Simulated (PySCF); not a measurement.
Set up this calculation in PySCF 2.14.0, as a Python script.

- Task: atomic charges
- Functional: RPBE
- Potentials or basis: cc-pvdz (all-electron)
- k mesh: 1 × 1 × 1
- Occupations: fixed
- Spin: no spin polarisation
- Exponents discarded below (exp_to_discard): 0 1/bohr^2
- conv_tol: 1e-07 Ha
- max_cycle: 60
- Relativity: none
- Coulomb method: Gaussian density fitting (GDF)
- Grid for exchange and correlation: Becke, atom-centred
- Three-centre integrals: read from an earlier run's file

The structure of C2H6 lies in H3C.xyz:

```xyz
8
Lattice="12.0000000000 0.0000000000 0.0000000000 0.0000000000 12.0000000000 0.0000000000 0.0000000000 0.0000000000 12.0000000000" Properties=species:S:1:pos:R:3 pbc="T T T"
C      5.6862000000      6.1531500000      5.3615000400
C      6.3398000400      5.8887500400      6.7065000000
H      6.0834999600      5.4913500000      4.5881000400
H      4.6059000000      5.9952500400      5.4050000400
H      5.8544000400      7.1811500400      5.0316000000
H      5.9426000400      6.5505500400      7.4799000000
H      7.4201000400      6.0465500400      6.6629000400
H      6.1715000400      4.8608499600      7.0365000000
```

The input as run:

run.py

```python
import json
import numpy as np
from pyscf.pbc import gto, scf, dft, df

cell = gto.Cell()
cell.basis = 'cc-pvdz'
cell.fromfile('H3C.xyz')
cell.exp_to_discard = 0
cell.precision = 1e-08
cell.max_memory = 2520  # MB
cell.verbose = 4
cell.build()

res = {}
kpts = cell.make_kpts([1, 1, 1])
mf = dft.KRKS(cell, kpts, xc='GGA_X_RPBE,GGA_C_PBE')
mf = mf.density_fit()
mf.with_df._cderi = 'cderi.h5'  # three-centre integrals saved by an earlier run on this cell, basis and mesh
mf.conv_tol = 1e-07
mf.max_cycle = 60

mf.kernel()
res.update(converged=bool(mf.converged), e_tot=mf.e_tot, nelec=cell.nelectron, nao=cell.nao, mesh=list(map(int, cell.mesh)), a=cell.lattice_vectors().tolist(), coords=cell.atom_coords().tolist(),
           mo_energy=[np.real(x).tolist() for x in mf.mo_energy], mo_occ=[np.real(x).tolist() for x in mf.mo_occ])
res.update(kpts=cell.get_scaled_kpts(kpts).tolist())
res['parts'] = {k: float(np.real(v)) for k, v in mf.scf_summary.items() if np.isscalar(v)}
json.dump(res, open('results.json', 'w'))
if not mf.converged:
    raise SystemExit('SCF not converged')

print('levels (eV)')
for i, kp in enumerate(res['kpts'][:40]):
    print('k %7.4f %7.4f %7.4f  ' % tuple(kp), ' '.join('%.3f' % (x * 27.211386) for x in res['mo_energy'][i][:14]))

# Mulliken populations
dm, s = np.asarray(mf.make_rdm1()), np.asarray(mf.get_ovlp())
sites = cell.aoslice_by_atom()[:, 2:]
tot = np.einsum('kij,kji->i', dm, s).real / len(kpts)
res['mulliken'] = [cell.atom_charge(i) - tot[a0:a1].sum() for i, (a0, a1) in enumerate(sites)]
print('Mulliken charges', np.round(res['mulliken'], 5))
res['meta_lowdin'] = mf.mulliken_meta()[1].tolist()
res['done'] = True
json.dump(res, open('results.json', 'w'))
```

Potentials or basis: cc-pvdz (all-electron).

The run is started by

```console
$ OMP_NUM_THREADS=2 python -u run.py > log
```

It gave:

```
Gap between the frontier levels : 9.29 eV
Meta-löwdin charges             : C -0.28; H +0.09 e
```

Caveat: this is a molecule in a periodic box at the Γ point, so its band gap is the HOMO-LUMO gap; population charges move with the basis; the basis of atomic orbitals isn't converged, which shifts pressures, moduli and gaps.

It took 9.5 s on 2 threads of Intel(R) Xeon(R) Processor @ 2.70GHz, on a shared host, peak memory 1.9 GiB.
